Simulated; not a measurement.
CuO under changes of volume

One of the cells (12.605 Å³/atom); the others are scaled copies at fixed shape and fractional positions:

```xyz
2
Lattice="0.0000 2.3273 2.3273 2.3273 0.0000 2.3273 2.3273 2.3273 0.0000" Properties=species:S:1:pos:R:3 pbc="T T T"
Cu    0.0000    0.0000    0.0000
O     1.1636    1.1636    1.1636
```

Measurements of this composition are mostly on another form, of space group No. 15.

| Property | Result |
| --- | --- |
| Program | unnamed code |
| Functional | PBE |
| Potentials or basis | JTH PAW |
| Cutoff | 1380 eV (not typed: the program's choice for these potentials) |
| k mesh | 10 × 10 × 10 |
| Occupations | fermi-dirac, width 0.05 eV |
| Spin | no spin polarisation |

```tsv
volume (Å³/atom)	energy over the lowest point (meV/atom)	pressure (GPa)
11.848	0.00	-2.9
12.100	6.59	-5.3
12.353	16.85	-7.5
12.605	30.35	-9.5
12.857	46.71	-11.2
13.109	?	?
13.361	86.70	-14.0
```

What does the run at 13.109 Å³/atom give?

Energy over the lowest point 65.59 meV/atom; pressure -12.7 GPa.

Worked out: A Birch-Murnaghan fit of order 3 (a polynomial in V^(-2/3)) to the other rows has its minimum at 11.59 Å³/atom, just outside them, with B0 = V·E''(V) = 137 GPa and B' = 4.7. It gives 65.59 meV/atom at 13.109 Å³/atom, against the run's 65.59, and -dE/dV = -12.7 GPa, against -12.7.

Energies are extrapolated to zero smearing.

Caveats: an odd number of electrons without spin polarisation forces a metal; a magnetic or distorted state may lie lower; the run has no spin polarisation.

Time and hardware: 7 timed runs behind this (PBE single point; inputs of 2 atoms) took 4.4 to 5.1 s of wall time each (median 4.6 s), on 2 threads of Arm Neoverse V1. Launch command: `dft run input.yaml --threads 2 --pin off --max-ram 5632MiB --backend cpu --events-out ev --progress --plain --runs-dir out`. The hosts were shared, and the program was a development build.
